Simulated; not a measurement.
## KCmS₂ (NaFeO2-type structure)

The computed numbers are results of PBE, scalar-relativistic (collinear spin) in a plane-wave PAW code at 420 eV, Γ-centred 6×6×3 mesh, 0.05 eV Gaussian smearing; PAW files: the program's generated set soft_2.

```xyz
8
Lattice="2.0701 1.1973 7.3684 -2.0701 1.1973 7.3684 0.0000 -4.7731 14.7342" Properties=species:S:1:pos:R:3 pbc="T T T"
K     0.0000    0.0040   11.0519
Cm    0.0000    0.0000    0.0000
S     0.0000   -0.0008    5.8667
S     0.0000    0.0088   16.2372
K     0.0000   -2.3826   18.4190
Cm    0.0000   -2.3866    7.3671
S     0.0000   -2.3874   13.2338
S     0.0000   -2.3778   23.6043
```

This is a trial structure made by placing the elements on a prototype's sites, so it needn't be the stable form.

Magnetic state: antiferromagnetic, site spin moments Cm 6.61, -6.61 μB.

The run above is the reference. The same cell was run again with other input settings; several of them aren't fit for production, so the rows show the settings' effect and aren't properties of the material.

| keys changed | outcome | ΔE (meV/atom) | P (GPa) | gap on the mesh (eV) | cell moment (μB) | largest force component (eV/Å) | SCF iterations | rough core-seconds | new warnings |
| --- | --- | --- | --- | --- | --- | --- | --- | --- | --- |
| none (reference) | converged | 0.0 | 0.0 | 1.96 | 0.00 | 0.000 | – | – | – |
| hamiltonian.xc: "pbe" → "pbesol" | converged | – | -2.5 | 1.88 | 0.00 | 0.204 | 10 | 80 | anti translation declined |
| kpoints.mp_grid.grid: [6, 6, 3] → [8, 8, 4]; scf.n_extra_bands: 32 | converged | -0.2 | 0.0 | 1.93 | 0.00 | 0.000 | 9 | 180 | anti translation declined |
| kpoints.mp_grid.grid: [6, 6, 3] → [3, 3, 2]; scf.mixing.algorithm: "broyden"; scf.mixing.beta: 0.2; crystal.symmetry: {"detect": false} | converged | 4.9 | 0.1 | 1.99 | 0.00 | 0.006 | 14 | 50 | – |
| scf.initial_density.chi_scale: 0.0 | converged | 0.0 | 0.0 | 1.96 | 0.00 | 0.000 | 10 | 60 | anti translation declined |

ΔE is the energy with the smearing extrapolated to zero. It is left out where the change alters the Hamiltonian or the spin treatment. The varied runs start from atomic densities (corrected by the program's trained start where that serves), with the default search for lower states unless a row changes it, while the reference went on from a saved state, so a magnet may end in another state whatever the setting.

(1) What happens with these changes: scf.mixing.algorithm: "msr1"; scf.mixing.beta: 0.2; scf.mixing.ndim: 16; hamiltonian.hubbard: {"sites": [{"species": "Cm", "l": "f", "u_eff": 4.0}], "double_counting": "fll"}?

(2) What happens with these changes: basis.ecutwfc: 420 → "500 eV"?

Answers:

(1) outcome converged, P (GPa) 0.8, gap on the mesh (eV) 2.29, cell moment (μB) 0.00, largest force component (eV/Å) 0.163, SCF iterations 10, rough core-seconds 70, new warnings anti translation declined.

(2) outcome converged, ΔE (meV/atom) -1.3, P (GPa) 0.0, gap on the mesh (eV) 1.96, cell moment (μB) 0.00, largest force component (eV/Å) 0.000, SCF iterations 11, rough core-seconds 80, new warnings anti translation declined.

2 further runs (cut off, refused for memory, with changed atoms or starts, or in doubt) are left out.

Of the reference: Semilocal functionals without a U place occupied f levels too high and empty ones too low, so gaps that touch them come out too small. Scalar-relativistic only: spin–orbit splittings of the heavy atoms' levels are missing. The run wasn't fully tested for a lower electronic state. Site moments are of spin, integrated over atomic spheres.

Hardware for the timed runs behind this: 2 threads of Arm Neoverse V1. The hosts were shared, and the program was a development build.
